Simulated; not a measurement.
## ThP: pressure and energy above zero pressure cell against volume per atom

Results calculated with an electronic-structure code, not measured. Plane-wave density functional theory, PAW datasets, Gaussian smearing 0.05 eV: one cell with all forces under 0.002 eV/angstrom; stress (xx yy zz yz xz xy) and pressure positive in compression; spin moments; energy counted from the lowest of this functional's runs near zero pressure.

Cell of the first row (space group Fm-3m, No. 225):
```
cell vectors (Å)
   0.0000     2.9037     2.9037
   2.9037     0.0000     2.9037
   2.9037     2.9037     0.0000
atoms (fractions of the cell vectors)
Th  0.50000  0.50000  0.50000
P   0.00000  0.00000  0.00000
```

Settings of every row: functional RPBE; exact exchange fraction 0; fraction rule fixed; exchange screening 0 Å⁻¹; dispersion none; spin treatment none; moment partition spheres; spin axis none; wave cutoff 420 eV; k mesh 8x8x8; SCF start atoms; lower state search light; symmetry use detected.

Atom first moment, atom hubbard u: 0 on all atoms.

Limits: no spin-orbit coupling, which matters for these elements.

```
row  volume per atom (Å³)  pressure (GPa)  energy above zero pressure cell (meV per atom)
  1                24.482               ?                                               ?
  2                24.731            3.52                                            8.24
  3                24.992            2.27                                            3.54
  4                25.312            0.81                                            0.48
  5                25.502               0                                               0
  6                26.012           -2.04                                            3.32
  7                26.522           -3.88                                           12.79
```

Question: what pressure and energy above zero pressure cell should row 1 give?

Worked fit of pressure. Take u = (V_r/V)^(2/3) − 1 with V_r = 25.407 Å³ an atom, which is twice the finite (Eulerian) strain; such expansions in the strain, on which the Birch-Murnaghan equation of state is built, carry the rest volume and the bulk modulus. The shown rows have u = 0.01814, 0.01104, 0.0025, -0.00249, -0.01557, -0.02823. Least squares give pressure = 0.404 + 163.93 × u + 433 × u² GPa; a straight line predicts inner rows, each left out in turn, worse (root mean square 0.093 against 0.0061 GPa). The rows lie off it by 0.00, 0.00, -0.01, 0.00, 0.00, 0.00. The pressure vanishes at u = -0.0025, or V = 25.5 Å³ an atom, and there the bulk modulus at fixed shape and fractions is B = −V dP/dV = (2/3)(1 + u) dP/du = 108 GPa. The withheld row has u = 0.02503, so the fit gives 0.404 + 163.93 × (0.02503) + 433 × (0.02503)² = 4.78 GPa.

The calculation gave 4.79 GPa. The fit lies 0.01 GPa (0.12 % of the column's range) below it, one unit of the last digit. This row lies beyond the range of the fit.

Worked fit of energy above zero pressure cell. Take u = (V_r/V)^(2/3) − 1 with V_r = 25.407 Å³ an atom, which is twice the finite (Eulerian) strain; such expansions in the strain, on which the Birch-Murnaghan equation of state is built, carry the rest volume and the bulk modulus. The shown rows have u = 0.01814, 0.01104, 0.0025, -0.00249, -0.01557, -0.02823. Least squares give energy above zero pressure cell = 0.12 + 95.36 × u + 19365 × u² + 3128 × u³ meV per atom; a parabola predicts inner rows, each left out in turn, worse (root mean square 0.013 against 0.0062 meV per atom). All shown rows lie on it to the printed digit. Its lowest point lies at u = -0.0025, or V = 25.5 Å³ an atom, and the curvature there gives the bulk modulus at fixed shape and fractions, B = (4/9)(1 + u)² E″(u)/V = 107 GPa. The withheld row has u = 0.02503, so the fit gives 0.12 + 95.36 × (0.02503) + 19365 × (0.02503)² + 3128 × (0.02503)³ = 14.69 meV per atom.

The calculation gave 14.71 meV per atom. The fit lies 0.02 meV per atom (0.14 % of the column's range) below it; its largest miss of a shown row is 0.00 meV per atom. This row lies beyond the range of the fit.

Time and hardware: 7 timed runs behind this (RPBE single point; inputs of 2 atoms) took 1.1 s of wall time each, on 4 threads of Arm Neoverse N1. Launch command: `dft run input.yaml --threads 4 --pin off --max-ram 6144MiB --backend cpu --events-out ev --progress --plain --runs-dir out`. The hosts were shared with other jobs. The program was a development build.
